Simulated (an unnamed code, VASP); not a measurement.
## Two plane-wave programs on Mg

```
CELL_PARAMETERS angstrom
0.00000 3.48350 3.48350
3.48350 0.00000 3.48350
3.48350 3.48350 0.00000
ATOMIC_POSITIONS crystal
Mg 0.00000 0.00000 0.00000
Mg 0.25000 0.25000 0.25000
Mg 0.75000 0.75000 0.75000
```

The cell was built by a generator and needn't be a form met in nature.

Alike in both runs: task relaxation of cell and atoms; functional BLYP; dispersion D4; k mesh 7 × 7 × 7; occupations fermi-dirac, width 0.05 eV; no spin polarisation.

|  | VASP | unnamed code |
| --- | --- | --- |
| version | VASP 6.6.1 | unnamed code |
| potentials or method | VASP PAW PBE potentials, release 64 (Mg) | unnamed-code PAW |
| plane-wave cutoff (eV) | 600 | 420 |
| valence electrons in the cell | 6 | 30 |

|  | VASP | unnamed code | unnamed code less VASP |
| --- | --- | --- | --- |
| gap on the k mesh at the Fermi level, each at its own relaxed structure (eV) | none | none | - |
| relaxed volume (Å³/atom) | 27.57 | 27.57 | -0.009 |
| relaxed cell length with the largest relative difference (Å) | 4.891 | 4.890 | -0.0006 |

A gap of «none» marks a metal or a gap that the smearing closes. The two sets of potentials don't hold the same shells in valence.

Caveats: pairwise dispersion overbinds metals, which lowers pressure and volume; the PAW data sets were made with another functional, which shifts forces and pressure a little (VASP); the plane-wave basis is chosen anew once the cell has moved, so the energies of steps on either side of that aren't comparable (unnamed code); the PAW data sets come from PBE, with cores solved anew for the run's functional, which leaves a small shift of forces and pressure (unnamed code).

Time and hardware:

- unnamed code: 5.7 s of wall time on 2 threads of an Arm Neoverse V2, started by `dft run input.yaml --threads 2 --pin off --max-ram 5632MiB --backend cpu --events-out ev --progress --plain --runs-dir out`.

Each run was timed once on a host shared with other jobs, which can slow it. The unnamed code's time covers its whole relaxation, of 4 steps. The unnamed code was a development build.
